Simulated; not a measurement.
# Calculated with an electronic-structure code: CsBr, settings compared

Launch command:

```bash
dft run input.yaml --threads 1 --pin off --max-ram 2560MiB --backend cpu --events-out ev --progress --plain --runs-dir out
```

input.yaml:

```yaml
crystal:
  lattice:
    - [0.0, 3.507695, 3.507695]
    - [3.507695, 0.0, 3.507695]
    - [3.507695, 3.507695, 0.0]
  atoms:
    - { symbol: Cs, position: [0.0, 0.0, 0.0] }
    - { symbol: Br, position: [0.5, 0.5, 0.5] }
  symmetry: { tolerance: 0.0003 }
kpoints:
  mp_grid: { grid: [5, 5, 5], shift: [0, 0, 0] }
magnetization:
  spin_polarized: false
scf:
  occupations: { method: fermi_dirac }
hamiltonian:
  pseudopotentials: { kind: paw }
  xc: pbesol
basis:
  ecutwfc: 420
output:
  forces: true
  stress: true
  eigenvalues: true
```

Origin of the cell: a known structure type with other elements, at an estimated volume, so it need not be a known compound.

The smearing width isn't typed, so it takes its default of 0.1 eV.

Output of this run (shortened):

```
SCF iter   1: F=—  HF=-8325.817916 eV  Δρ=1.40e-3  dr2=2.68e-3
SCF iter   2: F=—  HF=-8325.817550 eV  Δρ=6.26e-4  dr2=1.95e-4
SCF iter   3: F=—  HF=-8325.817647 eV  Δρ=2.50e-4  dr2=3.74e-5
SCF iter   4: F=—  HF=-8325.817672 eV  Δρ=1.28e-5  dr2=1.15e-7
SCF iter   5: F=-8325.817672 eV  HF=-8325.817672 eV  Δρ=2.66e-6  dr2=1.13e-8
SCF iter   6: F=-8325.817672 eV  HF=-8325.817672 eV  Δρ=4.07e-7  dr2=1.41e-10
SCF 1 converged in 6 iterations: F = -8325.817672 eV  dr2 = 1.41e-10
SCF converged after 6 iterations
Free energy (F): -8325.817672 eV
Harris-Foulkes:  -8325.817672 eV  (|F-HF|=1.26e-10)
Internal energy: -8325.817672 eV  (E = F + TS)
E sigma→0 (E₀):  -8325.817672 eV
Fermi energy:    4.372820 eV
--- Per-component energies (eV) ---
  E_band       = -69.789547
  E_kinetic    = 277.891136
  E_local      = -477.918759  (includes V_loc(G=0)·N_el)
  E_nonlocal   = 101.842338
  E_hartree    = 146.883033
  E_xc         = -435.808595
  E_vxc        = -232.016276  (∫ρ·V_xc dr)
  E_paw        = -7186.325568  (= ΣΔE_a)
  E_vpaw       = -33.353889  (= ΣTr[D̂ρ^β])
  E_aug_tail   = -0.000002  (compensation charges beyond the density's cutoff)
  E_ewald      = -752.617685
  E_core_change = 0.236430  (= ΣΔE_core)
  E_smearing   = -0.000000  (= −TS)
  Σ components = -8325.817672   (vs F -8325.817672, Δ=0.00e0)
--- Forces (eV/Å), atoms counted from 1 ---
  atom   1  Cs    -0.000000    -0.000000     0.000000
  atom   2  Br     0.000000    -0.000000    -0.000000
  max |Σ_I F_I| component: 0.0 eV/Å
--- Stress (GPa, compression-positive) ---
        1.162470      -0.000000       0.000000
       -0.000000       1.162470      -0.000000
       -0.000000       0.000000       1.162470
  P = ⅓ Tr σ = 1.1625 GPa (11.625 kbar)
```

The same input was run again with these changes:

1. `accuracy` default → medium; `magnetization` { spin_polarized: false } → { spin_polarized: true } (starts: flip); typed moments: none
2. `kpoints.mp_grid.shift` [0, 0, 0] → [0.5, 0.5, 0.5]
3. `scf.occupations.method` fermi_dirac → tetrahedron_uncorrected; `magnetization` { spin_polarized: false } → { spin_polarized: true } (starts: random); typed moments: Cs1 -0.5, Br2 0.5
4. `scf.convergence.dr2_threshold` default → -1.0e-06; `scf.max_iter` default → 80

| run | end | SCF iterations | P (GPa) | max force component (eV/Å) | moment (μB) | ΔE(σ→0) (meV/atom) |
| --- | --- | --- | --- | --- | --- | --- |
| base | converged | 6 | 1.16 | 0.000 | – | 0 |
| 1 | converged | 8 | 1.16 | 0.000 | 0.00 | 0.00 |
| 2 | converged | 6 | 1.16 | 0.000 | – | -0.01 |
| 3 | converged | 13 | 1.16 | 0.000 | 0.00 | 0.00 |
| 4 | input refused | 0 | – | – | – | – |

Energies are compared only where functional, datasets, charge and starting cell are the same.

Run 1: spin is on but no moment was typed.
Run 2: the k mesh keeps only part of the crystal's symmetry.
Run 3: a starting moment was lost.

The base run took 0.77 s of wall time on 1 CPU thread(s) of a shared host, from the program's own first density.
